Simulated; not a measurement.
# ThTe (CsCl type): zero-pressure volume and bulk modulus with RPBE

What volume and stiffness does RPBE give for ThTe (CsCl type)?

Program: an electronic-structure code. Level of theory: DFT RPBE, scalar-relativistic, plane waves, PAW. These are calculated values, not measurements.

## Step 1: The starting structure

Symmetry: Pm-3m, No. 221, cubic system. Conventional cell: a = 3.827 Å, b = 3.827 Å, c = 3.827 Å, α = 90.00°, β = 90.00°, γ = 90.00°. Th (site symmetry m-3m) has 8 Te at 3.31 Å as nearest neighbours. Te (site symmetry m-3m) has 8 Th at 3.31 Å as nearest neighbours.

As a file:

```cif
data_structure
_symmetry_space_group_name_H-M 'Pm-3m'
_symmetry_Int_Tables_number 221
_cell_length_a 3.8270
_cell_length_b 3.8270
_cell_length_c 3.8270
_cell_angle_alpha 90.000
_cell_angle_beta 90.000
_cell_angle_gamma 90.000
_cell_volume 56.05
loop_
_atom_site_label
_atom_site_type_symbol
_atom_site_symmetry_multiplicity
_atom_site_Wyckoff_symbol
_atom_site_fract_x
_atom_site_fract_y
_atom_site_fract_z
_atom_site_occupancy
Th1 Th 1 a 0.00000 0.00000 0.00000 1
Te1 Te 1 b 0.50000 0.50000 0.50000 1
```

An earlier run on this cell at PBE gave 1.43 GPa at 28.025 Å³/atom (6×6×6 mesh), no gap.

## Step 2: At the given cell

Input file input.yaml:

```yaml
crystal:
  lattice:
    - [3.8270006763, 0.0, 0.0]
    - [0.0, 3.8270006763, 0.0]
    - [0.0, 0.0, 3.8270006763]
  atoms:
    - { symbol: Th, position: [0.0, 0.0, 0.0] }
    - { symbol: Te, position: [0.5, 0.5, 0.5] }
basis:
  ecutwfc: 420
  ecutrho_ratio: 4
kpoints:
  mp_grid: { grid: [6, 6, 6] }
hamiltonian:
  xc: rpbe
scf:
  occupations: { method: gaussian, width: 0.05 }
output:
  forces: true
  stress: true
  eigenvalues: true
```

Launch:

```
$ dft run input.yaml --threads 4 --pin off --max-ram 6144MiB --backend cpu --events-out ev --progress --plain --runs-dir out
```

What it wrote, shortened:

```text
Warning: RAYON_NUM_THREADS=4 ignored (pool sized by the plan → 4); use --threads N
[...]
Pseudopotentials: kind: paw
Pseudopotential: Th, paw, valence charge 12, recommended cutoff 420 eV (normal), Th.paw
Pseudopotential: Te, paw, valence charge 16, recommended cutoff 420 eV (normal), Te.paw
Functional definition: RPBE
[...]
Crystal: 2 atoms, lattice volume = 56.050 Å³
Basis set: ecut = 420 eV, 1045 PW (Γ), exchange–correlation on 54×54×54 points (8 copies of the dense FFT grid, shifted against one another)
Bands: 18, of which v1, the nominal top of the filled ones, is band 14 counted from 1 (13 counted from 0)
Symmetry: 48 space group operations
Space group: Pm-3m (ITA 221), of the structure as read, at distance tolerance 3.8e-5 Å
k-points: 20 of 216
[...]
SCF iter   1: F=—  HF=-20242.775389 eV  |F-HF|=—  |Δ(HF+E_count)|=         —  Δρ=6.29e-3  dr2=1.94e-2  ethr=1.77e-3  ⟨swp⟩=5.5  Hψ=1636  notcnv=0
[...]
SCF iter   6: F=-20242.771695 eV  HF=-20242.771696 eV  |F-HF|=3.58e-8  |Δ(HF+E_count)|=   6.25e-8  Δρ=7.93e-6  dr2=2.00e-8  ethr=3.57e-10  ⟨swp⟩=7.5  Hψ=1845  notcnv=0
[...]
SCF converged after 6 iterations
Free energy (F): -20242.771695 eV
[...]
E sigma→0 (E₀):  -20242.771695 eV
Fermi energy:    15.761738 eV
[...]
--- Forces (eV/Å), atoms counted from 1 ---
  atom   1  Th    -0.00000000     0.00000000    -0.00000000
  atom   2  Te     0.00000000    -0.00000000     0.00000000
[...]
--- Stress (GPa, compression-positive) ---
        3.059483       0.000000       0.000000
        0.000000       3.059483       0.000000
        0.000000       0.000000       3.059483
  P = ⅓ Tr σ = 3.0595 GPa (30.595 kbar)
--- Band table (eV; the first three rows and the last of 20) ---
  k-point 0: bands = ["-24.3430", "-21.8114", "-21.8114", "-21.8114", "-21.8074", "-21.8074", "-2.0184", "-2.0184", "-2.0184", "2.6442", "13.6717", "13.6717", "13.7680", "13.7680", "13.7680", "17.0899", "17.0899", "17.0899"]
[...]
```

Wall time 0.43 s (4 threads of Intel Xeon 6975P-C (Granite Rapids), shared host); peak memory 0.41 GiB.

Result: volume 28.025 Å³/atom, pressure 3.06 GPa, a metal on this mesh.

## Step 3: Stepping to 28.597 Å³/atom

input.yaml: that of step 2 with these lines changed.

```diff
@@ -2,5 +2,5 @@
   lattice:
-    - [3.8270006763, 0.0, 0.0]
-    - [0.0, 3.8270006763, 0.0]
-    - [0.0, 0.0, 3.8270006763]
+    - [3.8528449592, 0.0, 0.0]
+    - [0.0, 3.8528449592, 0.0]
+    - [0.0, 0.0, 3.8528449592]
   atoms:
```

Launch:

```
$ dft run input.yaml --threads 4 --pin off --max-ram 6144MiB --backend cpu --events-out ev --progress --plain --runs-dir out
```

What it wrote, shortened:

```text
Warning: RAYON_NUM_THREADS=4 ignored (pool sized by the plan → 4); use --threads N
[...]
[... 4 set-up lines as earlier in the session ...]
[...]
Crystal: 2 atoms, lattice volume = 57.193 Å³
Basis set: ecut = 420 eV, 1141 PW (Γ), exchange–correlation on 54×54×54 points (8 copies of the dense FFT grid, shifted against one another)
Bands: 18, of which v1, the nominal top of the filled ones, is band 14 counted from 1 (13 counted from 0)
[... 1 set-up line as earlier in the session ...]
Space group: Pm-3m (ITA 221), of the structure as read, at distance tolerance 3.9e-5 Å
k-points: 20 of 216
[...]
SCF iter   1: F=—  HF=-20242.790662 eV  |F-HF|=—  |Δ(HF+E_count)|=         —  Δρ=6.25e-3  dr2=1.97e-2  ethr=1.77e-3  ⟨swp⟩=5.5  Hψ=1630  notcnv=0
[...]
SCF iter   6: F=-20242.786977 eV  HF=-20242.786977 eV  |F-HF|=2.38e-8  |Δ(HF+E_count)|=   1.06e-7  Δρ=6.64e-6  dr2=1.44e-8  ethr=3.57e-10  ⟨swp⟩=7.7  Hψ=1901  notcnv=0
[...]
SCF converged after 6 iterations
Free energy (F): -20242.786977 eV
[...]
E sigma→0 (E₀):  -20242.786977 eV
Fermi energy:    15.415412 eV
[...]
--- Forces (eV/Å), atoms counted from 1 ---
  atom   1  Th    -0.00000000     0.00000000    -0.00000000
  atom   2  Te     0.00000000    -0.00000000    -0.00000000
[...]
--- Stress (GPa, compression-positive) ---
        1.255222       0.000000       0.000000
        0.000000       1.255222       0.000000
        0.000000       0.000000       1.255222
  P = ⅓ Tr σ = 1.2552 GPa (12.552 kbar)
--- Band table (eV; the first three rows and the last of 20) ---
  k-point 0: bands = ["-24.7578", "-22.1489", "-22.1489", "-22.1489", "-22.1450", "-22.1450", "-2.4280", "-2.4280", "-2.4280", "2.3814", "13.3802", "13.3802", "13.4060", "13.4060", "13.4060", "16.6984", "16.6984", "16.6984"]
[...]
```

Run time: 0.43 s. Hardware: 4 threads of Intel Xeon 6975P-C (Granite Rapids), shared host; peak memory 0.4 GiB.

Result: volume 28.597 Å³/atom, pressure 1.26 GPa, metallic.

## Step 4: Stepping to 29.035 Å³/atom

input.yaml: that of step 3 with these lines changed.

```diff
@@ -2,5 +2,5 @@
   lattice:
-    - [3.8528449592, 0.0, 0.0]
-    - [0.0, 3.8528449592, 0.0]
-    - [0.0, 0.0, 3.8528449592]
+    - [3.8724338297, 0.0, 0.0]
+    - [0.0, 3.8724338297, 0.0]
+    - [0.0, 0.0, 3.8724338297]
   atoms:
```

Launch:

```
$ dft run input.yaml --threads 4 --pin off --max-ram 6144MiB --backend cpu --events-out ev --progress --plain --runs-dir out
```

What it wrote, shortened:

```text
Warning: RAYON_NUM_THREADS=4 ignored (pool sized by the plan → 4); use --threads N
[...]
[... 4 set-up lines as earlier in the session ...]
[...]
Crystal: 2 atoms, lattice volume = 58.070 Å³
Basis set: ecut = 420 eV, 1141 PW (Γ), exchange–correlation on 54×54×54 points (8 copies of the dense FFT grid, shifted against one another)
Bands: 18, of which v1, the nominal top of the filled ones, is band 14 counted from 1 (13 counted from 0)
[... 2 set-up lines as earlier in the session ...]
k-points: 20 of 216
[...]
SCF iter   1: F=—  HF=-20242.794038 eV  |F-HF|=—  |Δ(HF+E_count)|=         —  Δρ=6.23e-3  dr2=2.00e-2  ethr=1.77e-3  ⟨swp⟩=5.5  Hψ=1624  notcnv=0
[...]
SCF iter   6: F=-20242.790348 eV  HF=-20242.790348 eV  |F-HF|=2.14e-8  |Δ(HF+E_count)|=   1.23e-7  Δρ=6.38e-6  dr2=1.42e-8  ethr=3.57e-10  ⟨swp⟩=7.6  Hψ=1922  notcnv=0
[...]
SCF converged after 6 iterations
Free energy (F): -20242.790348 eV
[...]
E sigma→0 (E₀):  -20242.790348 eV
Fermi energy:    15.149807 eV
[...]
--- Forces (eV/Å), atoms counted from 1 ---
  atom   1  Th    -0.00000000     0.00000000    -0.00000000
  atom   2  Te    -0.00000000    -0.00000000     0.00000000
[...]
--- Stress (GPa, compression-positive) ---
       -0.003175      -0.000000       0.000000
       -0.000000      -0.003175       0.000000
        0.000000       0.000000      -0.003175
  P = ⅓ Tr σ = -0.0032 GPa (-0.032 kbar)
--- Band table (eV; the first three rows and the last of 20) ---
  k-point 0: bands = ["-25.0666", "-22.3993", "-22.3993", "-22.3993", "-22.3955", "-22.3955", "-2.7328", "-2.7328", "-2.7328", "2.1866", "13.1385", "13.1385", "13.1385", "13.1635", "13.1635", "16.4068", "16.4068", "16.4068"]
[...]
```

Run time: 0.42 s. Hardware: 4 threads of Intel Xeon 6975P-C (Granite Rapids), shared host; peak memory 0.42 GiB.

Result: volume 29.035 Å³/atom, pressure 0.00 GPa, metallic.

## Step 5: Volume × 0.98 of the new zero

input.yaml: that of step 4 with these lines changed.

```diff
@@ -2,5 +2,5 @@
   lattice:
-    - [3.8724338297, 0.0, 0.0]
-    - [0.0, 3.8724338297, 0.0]
-    - [0.0, 0.0, 3.8724338297]
+    - [3.8464435578, 0.0, 0.0]
+    - [0.0, 3.8464435578, 0.0]
+    - [0.0, 0.0, 3.8464435578]
   atoms:
```

Launch:

```
$ dft run input.yaml --threads 4 --pin off --max-ram 6144MiB --backend cpu --events-out ev --progress --plain --runs-dir out
```

What it wrote, shortened:

```text
Warning: RAYON_NUM_THREADS=4 ignored (pool sized by the plan → 4); use --threads N
[...]
[... 4 set-up lines as earlier in the session ...]
[...]
Crystal: 2 atoms, lattice volume = 56.909 Å³
Basis set: ecut = 420 eV, 1141 PW (Γ), exchange–correlation on 54×54×54 points (8 copies of the dense FFT grid, shifted against one another)
Bands: 18, of which v1, the nominal top of the filled ones, is band 14 counted from 1 (13 counted from 0)
[... 2 set-up lines as earlier in the session ...]
k-points: 20 of 216
[...]
SCF iter   1: F=—  HF=-20242.788127 eV  |F-HF|=—  |Δ(HF+E_count)|=         —  Δρ=6.27e-3  dr2=1.96e-2  ethr=1.77e-3  ⟨swp⟩=5.5  Hψ=1632  notcnv=0
[...]
SCF iter   6: F=-20242.784368 eV  HF=-20242.784368 eV  |F-HF|=2.41e-8  |Δ(HF+E_count)|=   9.65e-8  Δρ=6.77e-6  dr2=1.49e-8  ethr=3.57e-10  ⟨swp⟩=7.6  Hψ=1876  notcnv=0
[...]
SCF converged after 6 iterations
Free energy (F): -20242.784368 eV
[...]
E sigma→0 (E₀):  -20242.784368 eV
Fermi energy:    15.500706 eV
[...]
--- Forces (eV/Å), atoms counted from 1 ---
  atom   1  Th    -0.00000000    -0.00000000    -0.00000000
  atom   2  Te     0.00000000     0.00000000     0.00000000
[...]
--- Stress (GPa, compression-positive) ---
        1.686471       0.000000       0.000000
        0.000000       1.686471       0.000000
       -0.000000       0.000000       1.686471
  P = ⅓ Tr σ = 1.6865 GPa (16.865 kbar)
--- Band table (eV; the first three rows and the last of 20) ---
  k-point 0: bands = ["-24.6559", "-22.0661", "-22.0661", "-22.0661", "-22.0621", "-22.0621", "-2.3273", "-2.3273", "-2.3273", "2.4458", "13.4518", "13.4518", "13.4947", "13.4947", "13.4947", "16.7946", "16.7946", "16.7946"]
[...]
```

Wall time 0.43 s (4 threads of Intel Xeon 6975P-C (Granite Rapids), shared host); peak memory 0.42 GiB.

Read off: volume 28.454 Å³/atom, pressure 1.69 GPa, a metal on this mesh.

## Step 6: Volume × 1.02 of the new zero

input.yaml: that of step 5 with these lines changed.

```diff
@@ -2,5 +2,5 @@
   lattice:
-    - [3.8464435578, 0.0, 0.0]
-    - [0.0, 3.8464435578, 0.0]
-    - [0.0, 0.0, 3.8464435578]
+    - [3.8980798342, 0.0, 0.0]
+    - [0.0, 3.8980798342, 0.0]
+    - [0.0, 0.0, 3.8980798342]
   atoms:
```

Launch:

```
$ dft run input.yaml --threads 4 --pin off --max-ram 6144MiB --backend cpu --events-out ev --progress --plain --runs-dir out
```

What it wrote, shortened:

```text
Warning: RAYON_NUM_THREADS=4 ignored (pool sized by the plan → 4); use --threads N
[...]
[... 4 set-up lines as earlier in the session ...]
[...]
Crystal: 2 atoms, lattice volume = 59.231 Å³
Basis set: ecut = 420 eV, 1189 PW (Γ), exchange–correlation on 54×54×54 points (8 copies of the dense FFT grid, shifted against one another)
Bands: 18, of which v1, the nominal top of the filled ones, is band 14 counted from 1 (13 counted from 0)
[... 2 set-up lines as earlier in the session ...]
k-points: 20 of 216
[...]
SCF iter   1: F=—  HF=-20242.788379 eV  |F-HF|=—  |Δ(HF+E_count)|=         —  Δρ=6.21e-3  dr2=2.06e-2  ethr=1.77e-3  ⟨swp⟩=5.5  Hψ=1639  notcnv=0
[...]
SCF iter   6: F=-20242.784735 eV  HF=-20242.784735 eV  |F-HF|=3.41e-8  |Δ(HF+E_count)|=   1.13e-7  Δρ=7.37e-6  dr2=1.84e-8  ethr=3.57e-10  ⟨swp⟩=7.8  Hψ=1916  notcnv=0
[...]
SCF converged after 6 iterations
Free energy (F): -20242.784735 eV
[...]
E sigma→0 (E₀):  -20242.784735 eV
Fermi energy:    14.803339 eV
[...]
--- Forces (eV/Å), atoms counted from 1 ---
  atom   1  Th    -0.00000000     0.00000000     0.00000000
  atom   2  Te     0.00000000    -0.00000000     0.00000000
[...]
--- Stress (GPa, compression-positive) ---
       -1.518945      -0.000000       0.000000
        0.000000      -1.518945      -0.000000
        0.000000      -0.000000      -1.518945
  P = ⅓ Tr σ = -1.5189 GPa (-15.189 kbar)
--- Band table (eV; the first three rows and the last of 20) ---
  k-point 0: bands = ["-25.4637", "-22.7204", "-22.7204", "-22.7204", "-22.7167", "-22.7167", "-3.1248", "-3.1248", "-3.1248", "1.9372", "12.7966", "12.7966", "12.7966", "12.8853", "12.8853", "16.0152", "16.0316", "16.0316"]
[...]
```

It took 0.45 s on 4 threads of Intel Xeon 6975P-C (Granite Rapids), shared host; peak memory 0.42 GiB.

This gives: volume 29.616 Å³/atom, pressure -1.52 GPa, a metal on this mesh.

## Step 7: Volume × 0.96 of the new zero

input.yaml: that of step 6 with these lines changed.

```diff
@@ -2,5 +2,5 @@
   lattice:
-    - [3.8980798342, 0.0, 0.0]
-    - [0.0, 3.8980798342, 0.0]
-    - [0.0, 0.0, 3.8980798342]
+    - [3.8200972271, 0.0, 0.0]
+    - [0.0, 3.8200972271, 0.0]
+    - [0.0, 0.0, 3.8200972271]
   atoms:
```

Launch:

```
$ dft run input.yaml --threads 4 --pin off --max-ram 6144MiB --backend cpu --events-out ev --progress --plain --runs-dir out
```

What it wrote, shortened:

```text
Warning: RAYON_NUM_THREADS=4 ignored (pool sized by the plan → 4); use --threads N
[...]
[... 4 set-up lines as earlier in the session ...]
[...]
Crystal: 2 atoms, lattice volume = 55.747 Å³
Basis set: ecut = 420 eV, 1045 PW (Γ), exchange–correlation on 54×54×54 points (8 copies of the dense FFT grid, shifted against one another)
Bands: 18, of which v1, the nominal top of the filled ones, is band 14 counted from 1 (13 counted from 0)
[... 2 set-up lines as earlier in the session ...]
k-points: 20 of 216
[...]
SCF iter   1: F=—  HF=-20242.769154 eV  |F-HF|=—  |Δ(HF+E_count)|=         —  Δρ=6.30e-3  dr2=1.94e-2  ethr=1.77e-3  ⟨swp⟩=5.5  Hψ=1636  notcnv=0
[...]
SCF iter   6: F=-20242.765438 eV  HF=-20242.765438 eV  |F-HF|=3.92e-8  |Δ(HF+E_count)|=   3.78e-8  Δρ=8.25e-6  dr2=2.28e-8  ethr=3.57e-10  ⟨swp⟩=7.5  Hψ=1812  notcnv=0
[...]
SCF converged after 6 iterations
Free energy (F): -20242.765438 eV
[...]
E sigma→0 (E₀):  -20242.765438 eV
Fermi energy:    15.855390 eV
[...]
--- Forces (eV/Å), atoms counted from 1 ---
  atom   1  Th    -0.00000000     0.00000000    -0.00000000
  atom   2  Te     0.00000000     0.00000000    -0.00000000
[...]
--- Stress (GPa, compression-positive) ---
        3.570344       0.000000       0.000000
        0.000000       3.570344       0.000000
       -0.000000       0.000000       3.570344
  P = ⅓ Tr σ = 3.5703 GPa (35.703 kbar)
--- Band table (eV; the first three rows and the last of 20) ---
  k-point 0: bands = ["-24.2308", "-21.7199", "-21.7199", "-21.7199", "-21.7158", "-21.7158", "-1.9077", "-1.9077", "-1.9077", "2.7155", "13.7507", "13.7507", "13.8664", "13.8664", "13.8664", "17.1958", "17.1958", "17.1958"]
[...]
```

Wall time 0.42 s (4 threads of Intel Xeon 6975P-C (Granite Rapids), shared host); peak memory 0.42 GiB.

Result: volume 27.874 Å³/atom, pressure 3.57 GPa, a metal on this mesh.

## Step 8: Volume × 1.04 of the new zero

input.yaml: that of step 7 with these lines changed.

```diff
@@ -2,5 +2,5 @@
   lattice:
-    - [3.8200972271, 0.0, 0.0]
-    - [0.0, 3.8200972271, 0.0]
-    - [0.0, 0.0, 3.8200972271]
+    - [3.9233927502, 0.0, 0.0]
+    - [0.0, 3.9233927502, 0.0]
+    - [0.0, 0.0, 3.9233927502]
   atoms:
```

Launch:

```
$ dft run input.yaml --threads 4 --pin off --max-ram 6144MiB --backend cpu --events-out ev --progress --plain --runs-dir out
```

What it wrote, shortened:

```text
Warning: RAYON_NUM_THREADS=4 ignored (pool sized by the plan → 4); use --threads N
[...]
[... 4 set-up lines as earlier in the session ...]
[...]
Crystal: 2 atoms, lattice volume = 60.393 Å³
Basis set: ecut = 420 eV, 1189 PW (Γ), exchange–correlation on 54×54×54 points (8 copies of the dense FFT grid, shifted against one another)
Bands: 18, of which v1, the nominal top of the filled ones, is band 14 counted from 1 (13 counted from 0)
[... 2 set-up lines as earlier in the session ...]
k-points: 20 of 216
[...]
SCF iter   1: F=—  HF=-20242.772473 eV  |F-HF|=—  |Δ(HF+E_count)|=         —  Δρ=6.20e-3  dr2=2.13e-2  ethr=1.77e-3  ⟨swp⟩=5.5  Hψ=1640  notcnv=0
[...]
SCF iter   6: F=-20242.768713 eV  HF=-20242.768713 eV  |F-HF|=2.93e-8  |Δ(HF+E_count)|=   1.65e-7  Δρ=7.00e-6  dr2=1.69e-8  ethr=3.57e-10  ⟨swp⟩=7.7  Hψ=1917  notcnv=0
[...]
SCF converged after 6 iterations
Free energy (F): -20242.768713 eV
[...]
E sigma→0 (E₀):  -20242.768713 eV
Fermi energy:    14.469566 eV
[...]
--- Forces (eV/Å), atoms counted from 1 ---
  atom   1  Th    -0.00000000     0.00000000    -0.00000000
  atom   2  Te     0.00000000     0.00000000     0.00000000
[...]
--- Stress (GPa, compression-positive) ---
       -2.877962      -0.000000       0.000000
        0.000000      -2.877962      -0.000000
        0.000000      -0.000000      -2.877962
  P = ⅓ Tr σ = -2.8780 GPa (-28.780 kbar)
--- Band table (eV; the first three rows and the last of 20) ---
  k-point 0: bands = ["-25.8476", "-23.0297", "-23.0297", "-23.0297", "-23.0262", "-23.0262", "-3.5039", "-3.5039", "-3.5039", "1.6969", "12.4684", "12.4684", "12.4684", "12.6166", "12.6166", "15.5346", "15.6686", "15.6686"]
[...]
```

Wall time 0.43 s (4 threads of Intel Xeon 6975P-C (Granite Rapids), shared host); peak memory 0.42 GiB.

Result: volume 30.196 Å³/atom, pressure -2.88 GPa, no gap.

## Step 9: Energy and pressure against volume

Energies have the smearing extrapolated to zero and count from the lowest point.

| volume (Å³/atom) | energy (meV/atom) | pressure (GPa) |
| --- | --- | --- |
| 27.874 | 12.46 | 3.57 |
| 28.454 | 2.99 | 1.69 |
| 29.035 | 0.00 | 0.00 |
| 29.616 | 2.81 | -1.52 |
| 30.196 | 10.82 | -2.88 |

volume (Å³/atom), energy (meV/atom) and a bar:
```
    27.87       12.5 ##############################
    28.45        3.0 #######
    29.04        0.0 
    29.62        2.8 #######
    30.20       10.8 ##########################
```

## Step 10: Summary of results

| quantity | value |
| --- | --- |
| V0 | 29.034 Å³/atom |
| B0 | 80 GPa |
| gap on the mesh | none (metal) |
| time in all | 3 s |

RPBE puts the minimum at 29.03 Å³/atom, +3.6 % from the cell given, which stood at 1.4 GPa under PBE, with a bulk modulus of 80 GPa. The PAW datasets were made for PBE. Spin–orbit coupling is left out, though the cell holds Th; in elements this heavy it can shift levels and gaps by tenths of an eV.
